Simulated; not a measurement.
What DFT gives for Sr$_{3}$P$_{2}$

```xyz
5
Lattice="5.1390 0.0196 0.1024 0.0196 5.1377 -0.0420 0.1024 -0.0420 5.1940" Properties=species:S:1:pos:R:3 pbc="T T T"
Sr    0.1141    2.5149    2.5804
Sr    2.6445    0.0091    2.6694
Sr    2.6021    2.5669    0.0674
P     2.6081    2.5370    2.5878
P     0.1416    5.0937    5.1324
```

The numbers come from plane-wave PAW DFT: a composed functional ({exchange: r2scan, correlation: pbe}), no spin polarisation, 500 eV, 4×4×4 Γ-centred k points, cold occupations (width 0.0289 eV). Nothing was relaxed.

Problem. Where is the largest force?

Solution. The largest is on P4: 1.65 eV/Å, components (1.15, 0.73, 0.95). It makes 134° with the line to a nearest neighbour, Sr1 at 2.49 Å.

Problem. What does the stress say?

Solution. The pressure is 16.1 GPa (compression positive), so with the atoms held at these fractions the cell would first expand; the forces are large, so a full relaxation may end otherwise. The principal stresses 14.5, 16.5, 17.2 GPa differ, so its shape would change too.

Problem. What is the band gap?

Solution. The gap is 0.92 eV, direct at the points sampled.

Problem. How is the charge shared?

Solution. Bader charges in e: Sr +1.37, P -2.14 to -1.95. In the mean Sr gives up most and P takes most.

Origin: a known structure type with other elements, at an estimated volume, so it need not be a known compound. Caveats: atoms or cell far from equilibrium.

Cost: the run behind this (5 atoms in its input) took 77 s of wall time on one thread (processor not recorded). The program was a development build.
